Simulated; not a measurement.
# Energy ranking of VMo2Se6 structures

Computed with an electronic-structure code, DFT PBE, scalar-relativistic, plane waves, PAW. Settings: cutoff 420 eV, Γ-centred meshes spaced at most about 0.3 Å⁻¹, and about 0.25 Å⁻¹ or finer for metals (2π included), Gaussian smearing. Spin is collinear in cells that carry moments; the others ran without spin or lost their moments.

The zero of energy is the elements' standard structures at the same level; no fitted shifts are applied.

All energies are static (0 K, no zero-point motion). The comparison covers the computed candidates alone. No dispersion correction is applied, so the spacing and binding between layers, chains or molecules are poorly described (P-6m2, P-31m, P-3m1), and this can change margins and order among such cells. In P-31m, P-3m1 an odd number of electrons in the primitive cell allows no gap without spin; a larger cell or a magnetic state could open one. No Hubbard U is applied to the 3d shell of V. The reference form of Se is held partly by dispersion forces, which this level lacks. Another magnetic order may lie lower.

Invented guesses were relaxed alike, and ends that match in structure, energy and magnetic state were merged. ΔE counts from the first row. Coordination counts Se atoms around Mo and V (those within 1.25 times the shortest such distance or 1.15 times the sum of covalent radii, 1.27 where that leaves under three). The ends were matched against large subsets of the Crystallography Open Database and the Materials Project, so a missing match doesn't prove that a structure is unreported.

```csv
#,reached from,type and space group,atoms,Å³/atom,coordination,ΔE (meV/atom),gap on mesh (eV),moments,in databases
1,V/Mo ordered on a cell of MoSe2,P-6m2 (No. 187),9,30.9,"V 6, Mo 6",0,0.04,"parallel, 0.9 μB",no match
2,V and Mo ordered on cadmium iodide sites,P-31m (No. 162),9,23.5,"V 6, Mo 6",151,0.00,none,no match
3,V and Mo ordered on cadmium iodide sites,P-3m1 (No. 164),9,22.6,"V 6, Mo 6",163,0.00,none,no match
```

The lowest: Space group P-6m2 (No. 187), hexagonal, a = 3.327 Å, c = 29.003 Å. V has 6 Se at 2.50 Å; Mo has 6 Se at 2.54 Å; around Se on its first site lie 3 V at 2.50 Å; Se on its second site has 3 Mo at 2.54 Å; around Se on its third site lie 3 Mo at 2.54 Å. Its energy over the elements is −0.69 eV/atom. A negative formation energy is needed for stability but isn't enough: competing phases decide. An observed structure of this formula, if there is one, may be missing.

```yaml
crystal:
  lattice:
    - [3.32661, 0.00000, 0.00000]
    - [-1.66331, 2.88093, 0.00000]
    - [0.00000, 0.00000, 29.00271]
  atoms:
    - { symbol: V, position: [0.66667, 0.33333, 0.00000] }
    - { symbol: Mo, position: [0.33333, 0.66667, 0.74610] }
    - { symbol: Mo, position: [0.33333, 0.66667, 0.25390] }
    - { symbol: Se, position: [0.33333, 0.66667, 0.05524] }
    - { symbol: Se, position: [0.66667, 0.33333, 0.80356] }
    - { symbol: Se, position: [0.66667, 0.33333, 0.31136] }
    - { symbol: Se, position: [0.33333, 0.66667, 0.94476] }
    - { symbol: Se, position: [0.66667, 0.33333, 0.68864] }
    - { symbol: Se, position: [0.66667, 0.33333, 0.19644] }
```

The second: Space group P-31m (No. 162), trigonal, a = 5.734 Å, c = 7.431 Å. V has 6 Se at 2.50 Å and 6 Mo at 3.31 Å; Mo is surrounded by 6 Se at 2.55 Å, 3 V at 3.31 Å and 3 Mo at 3.31 Å; around Se lie 1 V at 2.50 Å and 2 Mo at 2.55 Å. Counting Se atoms around Mo and V, the first and the second both have V 6, Mo 6. Shaken at random and relaxed again, row 3 came back. Cells without such a test can be saddle points.

Space group P-31m (No. 162). a = 5.734 Å, b = 5.734 Å, c = 7.431 Å, α = 90.00°, β = 90.00°, γ = 120.00°
```
atom  site  symmetry       x       y       z
   V    1a      -3.m  0.0000  0.0000  0.0000
  Mo    2c       3.2  0.6667  0.3333  0.0000
  Se    6k       ..m  0.6754  0.6754  0.2237
```

Some types were kept out of the candidates beforehand, so the set may lack a known form.
